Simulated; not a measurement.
The calculation used DFT PBE, scalar-relativistic, plane waves, PAW. Settings: cutoff 420 eV, Γ-centred meshes spaced at most about 0.3 Å⁻¹, and about 0.25 Å⁻¹ or finer for metals (2π included), Gaussian smearing. No spin polarisation.

All energies are static (0 K, no zero-point motion).

Two forms of SiSn2 were relaxed alike.

A.

```
CELL_PARAMETERS angstrom
4.42337 0.00000 0.00000
-2.21169 3.83075 0.00000
0.00000 0.00000 10.90193
ATOMIC_POSITIONS crystal
Si 0.66667 0.33333 0.20835
Si 0.33333 0.66667 0.79165
Sn 0.33333 0.66667 0.55141
Sn 0.00000 0.00000 0.86749
Sn 0.66667 0.33333 0.44859
Sn 0.00000 0.00000 0.13251
```

B.

```
CELL_PARAMETERS angstrom
3.60982 0.00000 0.00000
-1.80491 3.12620 0.00000
0.00000 0.00000 13.39647
ATOMIC_POSITIONS crystal
Si 0.33333 0.66667 0.45911
Si 0.66667 0.33333 0.54089
Sn 0.33333 0.66667 0.09613
Sn 0.33333 0.66667 0.70238
Sn 0.66667 0.33333 0.29762
Sn 0.66667 0.33333 0.90387
```

Question: Which would you expect to be lower, and how large is the difference?

Answer: A is lower, by 52 meV/atom. A has Si and Sn ordered on diamond sites, space group P-3m1 (No. 164), 30.8 Å³/atom and no gap on its mesh; B has space group P-3m1 (No. 164), 25.2 Å³/atom and no gap. Counting Si atoms around Sn (those within 1.25 times the shortest such distance or 1.15 times the sum of covalent radii; the shortest distance is added where it is long for a bond; a slash parts the counts of unlike sites), A has Sn 1/3 and B has Sn 4 from 3.0 Å/1+6 from 4.9 Å. The lower one is the more open, so pressure narrows the difference. Even the lower one lies +0.14 eV/atom against the reference forms of the elements (uncorrected), so neither is stable at this level. Both come from invented guesses. The lowest form computed isn't among them: it has Si and Sn ordered on diamond sites, space group P-3m1 (No. 164), 30.7 Å³/atom and lies 27 meV/atom below the best shown.

The zero gap of P-3m1 at 30.8 Å³/atom may come from the functional, which often closes small gaps. Cells relaxed within their symmetry can be saddle points. Some types were kept out of the candidates beforehand, so the set may lack a known form.
